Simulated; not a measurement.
The calculation used an electronic-structure code, DFT PBE, scalar-relativistic, plane waves, PAW. Settings: cutoff 420 eV, Γ-centred meshes spaced at most about 0.3 Å⁻¹, and about 0.25 Å⁻¹ or finer for metals (2π included), Gaussian smearing. No spin polarisation.

Each guess is relaxed in cell and atoms at zero pressure, on a coarse mesh first where it starts far from rest and then on a converged one. The steps can't lower the symmetry of the start, but it can rise. Energies are static (0 K, no zero-point motion).

Two unrelaxed guesses for ScAl3:

A.

```
Sc Al
1.0
     2.83051    0.00000    0.00000
    -1.41525    2.45129    0.00000
     0.00000    0.00000    9.41357
Sc Al
1 3
Direct
  0.33333 0.66667 0.50000
  0.66667 0.33333 0.25000
  0.66667 0.33333 0.75000
  0.33333 0.66667 0.00000
```

B.

```
Sc Al
1.0
     4.04930    0.00000    0.00000
    -2.02465    3.50680    0.00000
     0.00000    0.00000   12.26566
Sc Al
2 6
Cartesian
  2.0247 1.1689 11.4280
  0.0000 2.3379 0.8376
  0.0000 2.3379 6.5521
  2.0247 1.1689 5.7136
  0.0000 2.3379 9.0489
  2.0247 1.1689 3.2168
  2.0247 1.1689 9.8546
  0.0000 2.3379 2.4111
```

Problem. Where do they end, and which end is lower?

Solution. A ends lower, by 180 meV/atom. A: P-6m2 at 16.3 Å³/atom → P-6m2 at 18.5 Å³/atom; B: P-3m1 at 21.8 Å³/atom → P-3m1 at 22.1 Å³/atom. Counting all near atoms (those within 1.25 times the shortest distance at each site; a plus sign parts nearer from farther groups; a slash parts the counts of unlike sites), the end of A has Sc 12, Al 12 and the end of B has Sc 4+3, Al 7/8. End of A. Conventional cell: a = 3.048 Å, c = 9.207 Å. Sc is surrounded by 6 Al at 2.97 Å and 6 Sc at 3.05 Å; Al on a site of symmetry -6m2 has 6 Al at 2.83 Å and 6 Al at 3.05 Å; around Al on a site of symmetry 3m lie 3 Al at 2.83 Å, 3 Sc at 2.97 Å and 6 Al at 3.05 Å. End of B. Conventional cell: a = 4.121 Å, c = 12.016 Å. Sc is surrounded by 4 Al at 2.88–2.89 Å and 3 Sc at 3.19 Å; Al on its first site is surrounded by 8 Al at 2.68–2.77 Å; Al on its second site has 4 Al at 2.68–2.70 Å and 3 Sc at 2.88 Å; 1 more site not described.

Ends held by symmetry can be saddle points. Neither end is the lowest form computed: that has the Cu3Au (L1_2) type, space group Pm-3m (No. 221), is reached from a Materials Project cell and lies 0.38 eV/atom below the better end. Some types were kept out of the candidates beforehand, so the set may lack a known form.
